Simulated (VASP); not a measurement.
# TiO₂: phonons at the zone centre

TiO₂, P4_2/mnm (no. 136), 6 atoms in the cell. PBE, zone-centre phonons; PAW potentials Ti_sv, O (PBE set).

Geometry: relaxed with this functional.

## Input

INCAR:
```
SYSTEM = TiO2
  PREC = Accurate
  ENCUT = 720
  EDIFF = 1E-8
  ISMEAR = 0
  SIGMA = 0.02
  LREAL = .False.
  LASPH = .True.
  ALGO = Normal
  NELM = 120
  LWAVE = .False.
  LCHARG = .False.
  GGA = PE
  IBRION = 6
  NFREE = 2
  POTIM = 0.015
  NSW = 1
  ISIF = 2
  KPAR = 4
```

KPOINTS:
```
Automatic mesh
0
Gamma
  6 6 10
  0 0 0
```

POSCAR:
```
TiO2
1.0
    4.6445626532      0.0000000000      0.0000000000
    0.0000000000      4.6445626532      0.0000000000
    0.0000000000      0.0000000000      2.9668791253
Ti O
2 4
Direct
    0.0000000000      0.0000000000      0.5000000000
    0.5000000000      0.5000000000      0.0000000000
    0.3049935020      0.3049935020      0.5000000000
    0.1950064980      0.8049935020      0.0000000000
    0.8049935020      0.1950064980      0.0000000000
    0.6950064980      0.6950064980      0.5000000000
```

Commands:
```
cat potpaw_PBE.64/Ti_sv/POTCAR potpaw_PBE.64/O/POTCAR > POTCAR
mpirun -np 4 vasp_std > vasp.out
```

## Result

- Highest optical mode (cm⁻¹): 770
- Lowest optical mode (cm⁻¹, negative if imaginary): -95

Optical modes at the zone centre:

| cm⁻¹ |
|---|
| -95.1 |
| -49.0 |
| -49.0 |
| 10.7 |
| 148.5 |
| 355.6 |
| 355.6 |
| 357.5 |
| 416.7 |
| 430.1 |
| 430.1 |
| 469.5 |
| 469.5 |
| 568.6 |
| 770.1 |

Limits: the long-range field of polar modes isn't in these frequencies, so the longitudinal modes come out as transverse ones; one or more zone-centre modes are imaginary, so this cell isn't at a minimum for its atoms; the cell was relaxed beforehand at a higher cutoff and on a dense mesh; whether these settings would do for relaxing it wasn't tried.

VASP 6.6.1 took 342 s on 4 cores (Intel Xeon 6975P-C (Granite Rapids)), a shared host.
